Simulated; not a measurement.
HfCo: settings compared

input.yaml:

```yaml
crystal:
  lattice:
    - [3.313804, 0.0, 0.0]
    - [0.0, 3.313804, 0.0]
    - [0.0, 0.0, 3.313804]
  atoms:
    - { symbol: Co, position: [0.0, 0.0, 0.0] }
    - { symbol: Hf, position: [0.5, 0.5, 0.5] }
  symmetry: { tolerance: 0.0003 }
kpoints:
  mp_grid: { grid: [5, 5, 5], shift: [0, 0, 0] }
magnetization:
  spin_polarized: false
scf:
  occupations: { method: fermi_dirac }
hamiltonian:
  pseudopotentials: { kind: paw }
  xc: pbe
basis:
  ecutwfc: 420
output:
  forces: true
  stress: true
  eigenvalues: true
  write_density: true
  write_potential: true
  elf: true
  volumetric_format: npy
```

Launch command:

```bash
dft run input.yaml --threads 1 --pin off --max-ram 2560MiB --backend cpu --events-out ev --progress --plain --runs-dir out
```

Origin of the cell: a known structure type with other elements, at an estimated volume, so it need not be a known compound.

The smearing width isn't typed, so it takes its default of 0.1 eV.

Output of this run (shortened):

```
Pseudopotentials: kind: paw
Pseudopotential: Co, paw, valence charge 17, recommended cutoff 420 eV (normal), Co.paw
Pseudopotential: Hf, paw, valence charge 26, recommended cutoff 420 eV (normal), Hf.paw
Functional definition: PBE
  exchange = pbe_x(kappa = kappa, mu = beta*pi^2/3)
  correlation = pbe_c(beta = beta)
Crystal: 2 atoms, lattice volume = 36.390 Å³
Basis set: ecut = 420 eV, 739 PW (Γ), exchange–correlation on 48×48×48 points (8 copies of the dense FFT grid, shifted against one another)
Bands: 26, of which v1, the nominal top of the filled ones, is band 22 counted from 1 (21 counted from 0)
Symmetry: 48 space group operations
Space group: Pm-3m (ITA 221), of the structure as read, at distance tolerance 9.9e-4 Å
k-points: 10 of 125
[… 4 lines left out …]
Initial density: superposition of atomic densities (neutral atoms: chi_scale 0, normalization atom), corrected by the library's trained network
Functional: x = pbe(κ = 0.804, μ = 0.219515), c = pbe(β = 0.066725)
SCF iter   1: F=—  HF=-20847.919224 eV  Δρ=2.07e-3  dr2=7.53e-4
SCF iter   2: F=—  HF=-20847.919307 eV  Δρ=1.23e-3  dr2=3.80e-4
SCF iter   3: F=—  HF=-20847.919291 eV  Δρ=3.81e-4  dr2=5.53e-5
SCF iter   4: F=—  HF=-20847.919278 eV  Δρ=1.72e-4  dr2=1.42e-5
SCF iter   5: F=—  HF=-20847.919266 eV  Δρ=7.19e-5  dr2=2.01e-6
SCF iter   6: F=—  HF=-20847.919266 eV  Δρ=1.58e-5  dr2=4.19e-8
SCF iter   7: F=-20847.919266 eV  HF=-20847.919266 eV  Δρ=6.82e-6  dr2=8.54e-9
SCF 1 converged in 7 iterations: F = -20847.919266 eV  dr2 = 8.54e-9
SCF converged after 7 iterations
Free energy (F): -20847.919266 eV
Harris-Foulkes:  -20847.919266 eV  (|F-HF|=8.21e-9)
Internal energy: -20847.800485 eV  (E = F + TS)
E sigma→0 (E₀):  -20847.859875 eV
Entropy (-TS):   -0.118782 eV (-59.391 meV/atom)
Fermi energy:    17.552257 eV
--- Per-component energies (eV) ---
  E_band       = -289.826026
  E_kinetic    = 871.801833
  E_local      = -8245.980007  (includes V_loc(G=0)·N_el)
  E_nonlocal   = -789.153776
  E_hartree    = 3704.215794
  E_xc         = -456.371789
  E_vxc        = -467.667329  (∫ρ·V_xc dr)
  E_paw        = -8443.307804  (= ΣΔE_a)
  E_vpaw       = 932.744723  (= ΣTr[D̂ρ^β])
  E_aug_tail   = 0.000031  (compensation charges beyond the density's cutoff)
  E_ewald      = -7489.004766
  E_smearing   = -0.118782  (= −TS)
  Σ components = -20847.919266   (vs F -20847.919266, Δ=0.00e0)
--- Forces (eV/Å), atoms counted from 1 ---
  atom   1  Co    -0.000000     0.000000     0.000000
  atom   2  Hf     0.000000     0.000000     0.000000
  max |Σ_I F_I| component: 0.0 eV/Å
--- Stress (GPa, compression-positive) ---
      -17.828272      -0.000000       0.000000
       -0.000000     -17.828272      -0.000000
        0.000000       0.000000     -17.828272
  P = ⅓ Tr σ = -17.8283 GPa (-178.283 kbar)
```

The same input was run again with these changes:

1. `scf.occupations.method` fermi_dirac → tetrahedron_uncorrected
2. `basis.xc_grid` default → 2; `hamiltonian.xc` pbe → revpbe; `scf.occupations.method` fermi_dirac → cold; `scf.occupations.width` default → 0.01
3. `kpoints.mp_grid.grid` [5, 5, 5] → [4, 4, 4]
4. `scf.n_extra_bands` default → 4; `accuracy` default → high; `scf.eigensolver.kind` default → davidson; `basis.precision` default → f64

| run | end | SCF iterations | P (GPa) | max force component (eV/Å) | moment (μB) | ΔE(σ→0) (meV/atom) |
| --- | --- | --- | --- | --- | --- | --- |
| base | converged | 7 | -17.83 | 0.000 | – | 0 |
| 1 | converged | 9 | -17.63 | 0.000 | – | 32.74 |
| 2 | converged | 7 | -15.71 | 0.000 | – | – |
| 3 | converged | 7 | -18.65 | 0.000 | – | -68.09 |
| 4 | converged | 10 | -17.83 | 0.000 | – | 0.00 |

Energies are compared only where functional, datasets, charge and starting cell are the same.

Not properties of the system: run 3 (too coarse or loose: `kpoints.mp_grid.grid` = [4, 4, 4]).

Caveats of the base run: no spin polarisation, so a magnetic state may lie lower; no spin-orbit coupling, though heavy elements are present; the k mesh is coarse if the cell is a metal.

Run 2: forces of this functional can be a tenth off on datasets made under PBE.

Time of the base run: 1.4 s on 1 thread of Intel(R) Xeon(R) Platinum 8259CL CPU @ 2.50GHz (Skylake/Cascade Lake), with other jobs on the host, peak memory 0.37 GiB, from the program's own first density.
